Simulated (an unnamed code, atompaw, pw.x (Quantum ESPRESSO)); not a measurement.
# Equation-of-state test of one PAW (atompaw) potential (titanium (Ti))

* Element: Ti (Z = 22)
* Generator: atompaw 4.2.0.5
* Type: PAW
* Functional: PBEsol
* Relativity: scalar-relativistic
* Frozen core: [Ar]
* Valence charge: 4
* Reference configuration: 3d2 4s1 4p1
* Partial waves: 4s (bound): rc 2.70 bohr; 4s channel at 2.9 Ry: rc 3.00 bohr; 4p (bound): rc 3.00 bohr; 4p channel at 0.2 Ry: rc 3.00 bohr; 3d (bound): rc 3.00 bohr; 3d channel at -0.1 Ry: rc 2.40 bohr
* Local potential: troulliermartins scheme with l = 3 at 1 Ry, radius 2.30 bohr
* Core correction: smooth core density matched at 2.15 bohr
* Augmentation charge: sinc compensation charge, radius 2.75 bohr; PAW radius 3.00 bohr; waves and projectors: custom rrkj gramschmidtortho

Atomic tests: cutoffs needed: 8 Ry and 12 Ry (the cutoffs (Ry, on a coarse ladder) from which the occupation-weighted sum of valence levels, in a spherical-Bessel basis at the reference potential, stays within 10 and 1 mRy of its value at 400 Ry); ghost test: no extra level below or beside the all-electron valence levels (s, p, d, f tested) (spherical-Bessel basis up to 400 Ry, 20 bohr box); lowest eigenvalue of the overlap operator: 0.57 (p channel).

Crystal test: bcc Ti in pw.x 7.5, no spin, 14³ k-points, Fermi–Dirac smearing 0.01 Ry, cutoffs 40/400 Ry. The reference is all-electron LAPW (unnamed code) with the same functional, mesh and smearing; V0 and B0 come from Birch–Murnaghan fits to the pressures at five volumes. Errors are pseudo minus all-electron; Δ is the rms difference of the E(V) curves that follow from these fits, minima aligned, over ±6 % about the mean V0. Mesh and smearing are coarse, so the numbers serve the comparison and aren't converged zero-temperature values; the lattice is a test structure that the element need not adopt.

```csv
V (Å³/atom),P all-electron (GPa),P pseudo (GPa)
15.812,6.28,7.68
16.228,3.02,4.20
16.644,0.09,1.06
17.060,-2.55,-1.75
17.476,-4.91,-4.25
```

All-electron: a0 = 3.218 Å (V0 = 16.66 Å³/atom), B0 = 110.7 GPa.

Pseudopotential: mean pressure error (GPa): +1.00; a0 (Å): 3.227; a0 error (%): +0.28; B0 error (%): +3.6; Δ (meV/atom): 3.5. The largest radius (3.00 bohr) exceeds half the bond length (2.63 bohr), so the spheres overlap, which is one possible source of error among others. The logarithmic derivative shows an extra or strongly shifted pseudo pole above the reference energy (s near 0.46 Ry).

Q: At the middle volume, how do free energy and pressure move when the wave cutoff is lowered (ecutrho held at 400 Ry)?

A:

| cutoff (Ry) | shift of F (meV/atom) | shift of P (GPa) |
| --- | --- | --- |
| 18 | +32.6 | -1.71 |
| 24 | +6.5 | +0.11 |
| 32 | +0.4 | -0.03 |

The run at the middle volume (104 k-points, 7 iterations) took about 7.8 s on one core of a shared host (Intel(R) Xeon(R) 6975P-C, 192 threads, 744 GiB, load 54).
